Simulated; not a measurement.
Consider a crystal of MgCdS in space group P4/mmm (No. 123), with Mg on 1b; Cd on 1a; S on 1d.

Level of theory: DFT PBE, scalar-relativistic, plane waves, PAW. Cutoff 420 eV, Γ-centred mesh, Gaussian smearing, no spin polarisation.

Energies over the elements count from the elements' standard structures at the same level, with no fitted energy shifts.

Problem. Predict the relaxed structure.

Solution.

Space group P4/mmm (No. 123). a = 3.516 Å, b = 3.516 Å, c = 6.611 Å, α = 90.00°, β = 90.00°, γ = 90.00°
```tsv
atom	site	symmetry	x	y	z
Mg	1b	4/mmm	0.0000	0.0000	0.5000
Cd	1a	4/mmm	0.0000	0.0000	0.0000
S	1d	4/mmm	0.5000	0.5000	0.5000
```

Mg has 4 S at 2.49 Å, 2 Cd at 3.31 Å and 4 Mg at 3.52 Å; Cd has 2 Mg at 3.31 Å and 4 Cd at 3.52 Å; S has 4 Mg at 2.49 Å. Another local minimum with the same sites may exist.

Problem. Where does its energy lie, and is it a metal?

Solution. The energy over the elements is −0.58 eV/atom and the gap on the 14×14×8 mesh of the 3-atom cell is 0 eV (a metal).

The last run used Gaussian smearing of 0.10 eV. The reference form of S is held partly by dispersion forces, which this level lacks. A structure relaxed within its symmetry needn't be a true minimum. Another cell of MgCdS relaxed alike, in P4/nmm, lies 94 meV/atom lower, so this cell isn't the stable form at this level.

Wall times, where recorded: PBE single point (3 atoms), 3.1 s; PBE cell relaxation (4 runs, 3 to 6 atoms), 11 s to 3.4 min each. They ran on one thread of Intel Xeon Platinum 8259CL (Skylake/Cascade Lake). This isn't a like-for-like benchmark. The hosts were shared with other jobs. The program was a development build.
